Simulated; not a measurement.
## CsAu single point

Input file of the program:

```yaml
crystal:
  lattice:
    - [8.775102, 0.036366, -0.006709]
    - [0.036366, 8.759422, 0.002551]
    - [-0.003354, 0.001276, 4.375035]
  atoms:
    - { symbol: Cs, position: [0.256781, 0.256138, 0.47047] }
    - { symbol: Cs, position: [0.230759, 0.76427, 0.526278] }
    - { symbol: Cs, position: [0.748509, 0.272762, 0.519948] }
    - { symbol: Cs, position: [0.749817, 0.749816, 0.441943] }
    - { symbol: Au, position: [0.986378, 0.991814, 0.932535] }
    - { symbol: Au, position: [0.00792, 0.527489, 0.952633] }
    - { symbol: Au, position: [0.530615, 0.984815, 0.007787] }
    - { symbol: Au, position: [0.474683, 0.495986, 0.014902] }
kpoints:
  mp_grid: { grid: [2, 2, 4], shift: [0.0, 0.5, 0.0] }
magnetization:
  spin_polarized: false
scf:
  occupations: { method: fermi_dirac, width: 0.042 }
  lower_state_search: "off"
  max_iter: 200
hamiltonian:
  pseudopotentials: { kind: paw }
  xc: r2scan
basis:
  ecutwfc: 500
  fft_grid_basis: typed
output:
  forces: true
  stress: true
  eigenvalues: true
  bader: true
  populations: true
  elf: true
  write_potential: true
  volumetric_format: npy
  dos:
    e_range: [-12, 8]
    de: 0.05
    projected: { site_lists: { Au: [Au], Cs: [Cs] } }
    method: { smearing: { sigma: 0.1, scheme: gaussian } }
checkpoint:
  read: saved_state
```

The saved state is an earlier solution for the same cell, perhaps on another mesh. 

Parts of the output:

```
Pseudopotentials: kind: paw
Pseudopotential: Cs, paw, valence charge 9, recommended cutoff 500 eV (meta_gga), Cs.paw
Pseudopotential: Au, paw, valence charge 19, recommended cutoff 500 eV (meta_gga), Au.paw
Functional definition: r2SCAN
  exchange = r2scan_x(k0 = k0, k1 = k1, a1 = a1)
  correlation = r2scan_c
Crystal: 8 atoms, lattice volume = 336.280 Å³
Basis set: ecut = 500 eV, 8465 PW (Γ), exchange–correlation on 256×256×128 points (64 copies of the dense FFT grid, shifted against one another)
Bands: 68, of which v1, the nominal top of the filled ones, is band 56 counted from 1 (55 counted from 0)
Symmetry: 1 space group operations
Space group: P1 (ITA 1), of the structure as read, at distance tolerance 7.0e-5 Å
k-points: 8 of 16 (time reversal used)
Initial density: read from a saved state, or passed on in memory by an earlier SCF of this step, an earlier step, the calling program or the single point that the run made first
Functional: x = r2scan, c = r2scan; τ floored in thin density (d = 2e-4 eV/Å³)
Free energy (F): -75400.3300 eV
Harris-Foulkes:  -75400.3300 eV  (|F-HF|=6.55e-10)
Internal energy: -75400.3300 eV  (E = F + TS)
E sigma→0 (E₀):  -75400.3300 eV
Fermi energy:    6.6352 eV
--- Per-component energies (eV) ---
  E_band       = -2004.3242
  E_kinetic    = 3005.5511
  E_local      = -13868.4601  (includes V_loc(G=0)·N_el)
  E_nonlocal   = 415.0272
  E_hartree    = 5851.4080
  E_xc         = -1523.5953
  E_vxc        = -1785.6081  (∫ρ·V_xc dr)
  E_paw        = -59300.5606  (= ΣΔE_a)
  E_vpaw       = -1589.4210  (= ΣTr[D̂ρ^β])
  E_aug_tail   = 0.0029  (compensation charges beyond the density's cutoff)
  E_vtau       = 115.7666  (kinetic-family band-sum trace: ∫τ·v_τ [+ j·A + Jᵃ·Aᵃ] dr)
  E_ewald      = -9979.1973
  E_core_change = -0.5058  (= ΣΔE_core)
  E_smearing   =  0.0000  (= −TS)
--- Stress (GPa, compression-positive) ---
       -0.5686      -0.0693      -0.0974
       -0.0693      -0.5989      -0.1552
       -0.0974      -0.1552      -0.4490
  P = ⅓ Tr σ = -0.5388 GPa (-5.388 kbar)
--- Löwdin populations: 8 sites ---
  site symbol       q [e]
     0     Cs      8.3007
     1     Cs      8.3101
     2     Cs      8.3031
     3     Cs      8.3146
     4     Au     19.6162
     5     Au     19.6163
     6     Au     19.6164
     7     Au     19.6187
  spilling = 0.0027 (of n_electrons = 112.0000)
--- Bader charges: 8 sites ---
  site symbol  charge [e]  shift [e]
     0     Cs      0.7861     0.0000
     1     Cs      0.7751     0.0000
     2     Cs      0.7856     0.0000
     3     Cs      0.7723     0.0000
     4     Au     -0.7780     0.0000
     5     Au     -0.7786     0.0000
     6     Au     -0.7817     0.0000
     7     Au     -0.7808     0.0000
```

Origin: a strained cell with displaced atoms, so it need not be a known compound.

The run behind this (8 atoms in its input) took 49 s on 2 threads (processor not recorded). The program was a development build.
